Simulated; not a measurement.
Method: DFT PBE, scalar-relativistic, plane waves, PAW. Settings: cutoff 420 eV, Γ-centred meshes spaced at most about 0.3 Å⁻¹, and about 0.25 Å⁻¹ or finer for metals (2π included), Gaussian smearing. No spin polarisation in the final relaxations.

Temperature and zero-point effects are left out. All come from trial cells, and lower structures may exist.

**Question.** Which of these relaxed structures of Al2H is the lowest in energy?
1.

```xyz
6
Lattice="2.7813 0.0000 0.0000 0.0000 4.8407 0.0000 0.0000 0.0000 5.7134" Properties=species:S:1:pos:R:3 pbc="T T T"
Al    1.3906    0.0000    2.4389
Al    1.3906    2.4204    0.2097
Al    0.0000    0.0000    5.5037
Al    0.0000    2.4204    3.2745
H     1.3906    0.0000    4.2895
H     0.0000    2.4204    1.4238
```

2.

```xyz
6
Lattice="-2.7377 2.7377 2.4058 2.7377 -2.7377 2.4058 2.7377 2.7377 -2.4058" Properties=species:S:1:pos:R:3 pbc="T T T"
Al    0.9294    3.6671    0.0000
Al    1.8083    0.9294    0.0000
Al    1.8083   -0.9294    2.4058
Al    0.9294    1.8083    2.4058
H     0.0000    0.0000    1.2029
H     0.0000    0.0000    3.6088
```

3.

```xyz
6
Lattice="4.6766 0.0000 0.0000 0.0000 5.2875 0.0000 0.0000 0.0000 2.9048" Properties=species:S:1:pos:R:3 pbc="T T T"
Al    1.0480    3.5429    0.0000
Al    3.6286    1.7446    0.0000
Al    1.2903    0.8991    1.4524
Al    3.3863    4.3884    1.4524
H     0.0000    0.0000    0.0000
H     2.3383    2.6438    1.4524
```

4.

```xyz
6
Lattice="4.3074 0.0000 0.0000 2.1393 4.0587 0.0000 2.0947 0.0208 5.1198" Properties=species:S:1:pos:R:3 pbc="T T T"
Al    0.9861    0.2957    0.9346
Al    4.1717    1.0663    3.4955
Al    5.4156    2.9497    1.8964
Al    6.4630    2.4797    4.4589
H     5.3308    1.1944    4.8565
H     2.1649    0.2043    2.2774
```

**Answer.** 1. It has space group Pmmn (No. 59); the next, 4, with space group P1 (No. 1), lies 39 meV/atom higher. Counting H atoms around Al (those within 1.25 times the shortest such distance or 1.15 times the sum of covalent radii; a slash parts the counts of unlike sites), the lowest has Al 1/2 and the next has Al 1. Even the lowest lies +0.20 eV/atom against the elements.

With hydrogen, zero-point motion can shift such differences by 10 meV/atom or more. Cells relaxed within their symmetry can be saddle points. The Pmmn cell of Al2H came from shaking the Pnnm one. Some structure types and database cells were kept out of the candidates from the start, so a known form may be missing.

Run times: 4 of the runs behind this (PBE cell relaxation; inputs of 6 atoms) needed 68 s to 5.2 min of wall time each, on one thread of Intel Xeon at 2.7 GHz. Launch command: `dft run input.yaml --threads 1 --pin off --max-ram 2560MiB --backend cpu --events-out ev --progress --plain --runs-dir out`. The hosts were shared with other jobs. The program was a development build.
